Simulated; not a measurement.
Theory: DFT PBE, scalar-relativistic, plane waves, PAW. All cells share a 420 eV cutoff and Γ-centred k meshes spaced at most about 0.3 Å⁻¹ (about 0.25 or finer for metals, 2π included). No spin polarisation.

All energies are static (0 K, no zero-point motion).

Two forms of Rb3Ag were relaxed alike.

A.

Space group P-6m2 (No. 187). a = 5.015 Å, b = 5.015 Å, c = 12.913 Å, α = 90.00°, β = 90.00°, γ = 120.00°
```
atom  site  symmetry       x       y       z
  Rb    2i       3m.  0.6667  0.3333  0.8279
  Rb    1d      -6m2  0.3333  0.6667  0.5000
  Ag    1a      -6m2  0.0000  0.0000  0.0000
```

B.

Space group Pm-3m (No. 221). a = 6.136 Å, b = 6.136 Å, c = 6.136 Å, α = 90.00°, β = 90.00°, γ = 90.00°
```csv
atom,site,symmetry,x,y,z
Rb,3c,4/mm.m,0.0000,0.5000,0.5000
Ag,1a,m-3m,0.0000,0.0000,0.0000
```

Task: Which form is favoured at zero pressure, and by what margin per atom?

Result: A is lower, by 44 meV/atom. A has space group P-6m2 (No. 187), 70.3 Å³/atom and no gap on its mesh; B has the Cu3Au (L1_2) type, space group Pm-3m (No. 221), 57.8 Å³/atom and no gap. Counting all near atoms (those within 1.25 times the shortest distance at each site; a plus sign parts nearer from farther groups; a slash parts the counts of unlike sites), A has Rb 3+1/12, Ag 6 and B has Rb 12, Ag 12. The lower one is the more open, so pressure narrows the difference. Even the lower one lies +0.08 eV/atom against the reference forms of the elements (uncorrected), so neither is stable at this level. Origin: A, invented; B, reached from a Materials Project cell. Shaken at random and relaxed again, A came back. The lowest form computed isn't among them: it has the AlF3 type, space group R-3c (No. 167), 70.1 Å³/atom and lies 24 meV/atom below the best shown.

Cells without such a test can be saddle points. Some types were kept out of the candidates beforehand, so the set may lack a known form.
